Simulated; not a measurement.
This is a relaxation of cell and atoms with a plane-wave code on MgO built on the CsCl prototype; the level of theory is HSE06. It starts from the r2SCAN minimum.

Input file:
```yaml
crystal:
  lattice:
    - [2.6233490555, 0.0, 0.0]
    - [0.0, 2.6233490555, 0.0]
    - [0.0, 0.0, 2.6233490555]
  atoms:
    - { symbol: Mg, position: [0.0, 0.0, 0.0] }
    - { symbol: O, position: [0.5, 0.5, 0.5] }
kpoints:
  mp_grid: { grid: [6, 6, 6] }
hamiltonian:
  xc: hse06
scf:
  occupations: { method: fermi_dirac, width: 0.02 }
relax:
  f_tol: 0.005
  cell: {}
```

Run as `dft run input.yaml --threads 4 --pin off --max-ram 7372MiB --backend cpu --events-out ev --progress --plain --runs-dir out`. Wall time 17 s on 4 threads of Arm Neoverse N1, on a shared host, load about 0.9 per core; peak host memory 0.63 GiB.

The log, with set-up remarks and timings taken out:
```
Functional definition: HSE06
Crystal: 2 atoms, lattice volume = 18.054 Å³
Basis set: ecut = 420 eV, 365 PW (Γ)
Bands: 12, of which v1, the nominal top of the filled ones, is band 8 counted from 1 (7 counted from 0)
Symmetry: 48 space group operations
Space group: Pm-3m (ITA 221)
k-points: 20 of 216
Exchange kernel: α = 0.2500, screened, ω = 0.2079 Å⁻¹, Wigner–Seitz truncation, v(0) = 1033.2516 eV·Å³, q-mesh 6×6×6
relax step 1: F+E_penalty+E_count = -2492.74358270 eV  P = -0.752 GPa  Ω = 18.054 Å³
relax step 2: F+E_penalty+E_count = -2492.74384520 eV  P = -0.405 GPa  Ω = 18.016 Å³
relax step 3: F+E_penalty+E_count = -2492.74404580 eV  P = +0.002 GPa  Ω = 17.971 Å³
relax step 4: F+E_penalty+E_count = -2492.74380778 eV  P = -0.027 GPa  Ω = 17.971 Å³  (SCF on a basis re-selected at this cell)
hybrid SCF converged: 2 outer / 8 inner (+0 warm-up)
Free energy (F): -2492.743808 eV
Fermi energy:    11.324584 eV
--- Forces (eV/Å), atoms counted from 1 ---
  atom   1  Mg      0.00000      0.00000      0.00000
  atom   2  O       0.00000      0.00000      0.00000
--- Stress (GPa, compression-positive) ---
       -0.027184       0.000000       0.000000
        0.000000      -0.027184       0.000000
        0.000000       0.000000      -0.027184
  P = ⅓ Tr σ = -0.0272 GPa (-0.272 kbar)
--- Relaxed structure (3 steps of the walk, 3 accepted, 1 SCFs on fresh bases) ---
  F+E_penalty+E_count = -2492.74380778 eV
  cell:  # Å, volume = 17.9712 Å³
    - [2.619345, 0.000000, 0.000000]
    - [0.000000, 2.619345, 0.000000]
    - [0.000000, 0.000000, 2.619345]
  atoms:
    - { symbol: Mg, position: [0.000000, 0.000000, 0.000000] }
    - { symbol: O, position: [0.500000, 0.500000, 0.500000] }
```

The walk took 3 steps and changed the volume by -0.5 %. The last SCF, on a fresh basis, lies 0.1 meV an atom below the first. Final cell: space group Pm-3m (No. 221), cubic; conventional cell a = 2.619 Å, 8.99 Å³ an atom. Mg is surrounded by 8 O at 2.27 Å; O is surrounded by 8 Mg at 2.27 Å.

Note: simulated data, non-magnetic, for a generated structure that need not be the stable one.
